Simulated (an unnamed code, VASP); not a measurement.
One calculation of AlO3, two programs

File INCAR:

```
PREC = Accurate
ENCUT = 600
EDIFF = 1E-6
ISMEAR = 0
SIGMA = 0.1
LREAL = F
LASPH = T
NELM = 80
ALGO = Normal
ISIF = 3
LWAVE = F
LCHARG = F
GGA = PE
IBRION = 2
NSW = 90
EDIFFG = -0.04
```

The input KPOINTS:

```
regular mesh
0
Gamma
  4 4 4
```

POSCAR

```
AlO3
1.0
    2.6870057700      1.5513435000      4.3878620500
   -2.6870057700      1.5513435000      4.3878620500
    0.0000000000     -3.1026870100      4.3878620500
Al O
2 6
Direct
    0.5000000000      0.5000000000      0.5000000000
    0.0000000000      0.0000000000      0.0000000000
    0.8072761400      0.2500000000      0.6927238600
    0.6927238600      0.8072761400      0.2500000000
    0.2500000000      0.6927238600      0.8072761400
    0.1927238600      0.7500000000      0.3072761400
    0.3072761400      0.1927238600      0.7500000000
    0.7500000000      0.3072761400      0.1927238600
```

Input for the unnamed code:

```yaml
crystal:
  lattice:
    - [2.68700577, 1.5513435, 4.38786205]
    - [-2.68700577, 1.5513435, 4.38786205]
    - [0.0, -3.10268701, 4.38786205]
  atoms:
    - { symbol: Al, position: [0.5, 0.5, 0.5] }
    - { symbol: Al, position: [0.0, 0.0, 0.0] }
    - { symbol: O, position: [0.80727614, 0.25, 0.69272386] }
    - { symbol: O, position: [0.69272386, 0.80727614, 0.25] }
    - { symbol: O, position: [0.25, 0.69272386, 0.80727614] }
    - { symbol: O, position: [0.19272386, 0.75, 0.30727614] }
    - { symbol: O, position: [0.30727614, 0.19272386, 0.75] }
    - { symbol: O, position: [0.75, 0.30727614, 0.19272386] }
basis:
  ecutwfc: 420
kpoints:
  mp_grid: { grid: [4, 4, 4] }
hamiltonian:
  xc: pbe
scf:
  occupations: { method: gaussian, width: 0.1 }
  lower_state_search: "off"
output:
  forces: true
  stress: true
  eigenvalues: true
relax:
  adjacent_minimum: "off"
  f_tol: 0.04
  max_steps: 70
  cell: { stress_tol: 0.4 }
```

Alike in both runs: task relaxation of cell and atoms; functional PBE; k mesh 4 × 4 × 4; occupations gaussian, width 0.1 eV; no spin polarisation.

```csv
,VASP,unnamed code
version,VASP 6.6.1,unnamed code
potentials or method,"VASP PAW PBE potentials, release 64 (Al, O)","scalar-relativistic, plane waves, PAW"
plane-wave cutoff (eV),600,420
valence electrons in the cell,42,42
```

|  | VASP | unnamed code | unnamed code less VASP |
| --- | --- | --- | --- |
| gap on the k mesh at the Fermi level, each at its own relaxed structure (eV) | none | none | - |
| relaxed volume (Å³/atom) | 11.59 | 11.63 | +0.039 |
| relaxed cell length with the largest relative difference (Å) | 4.659 | 4.666 | +0.0073 |
| energy change over the relaxation (meV/atom) | -213 | -210 | +2.9 |

A gap of «none» marks a metal or a gap that the smearing closes.

Caveats: the volume moved by over 15 % (VASP).

How long it took:

- unnamed code: 9 s of wall time on 1 thread of an AMD EPYC 9R45 (Zen 5), started by `dft run input.yaml --threads 1 --pin off --max-ram 2048MiB --backend cpu --events-out ev --progress --plain --runs-dir out`.

Each time is that of a single run on a shared host, so it is rough. The unnamed code's time covers its whole relaxation, of 10 steps. The unnamed code was a development build.
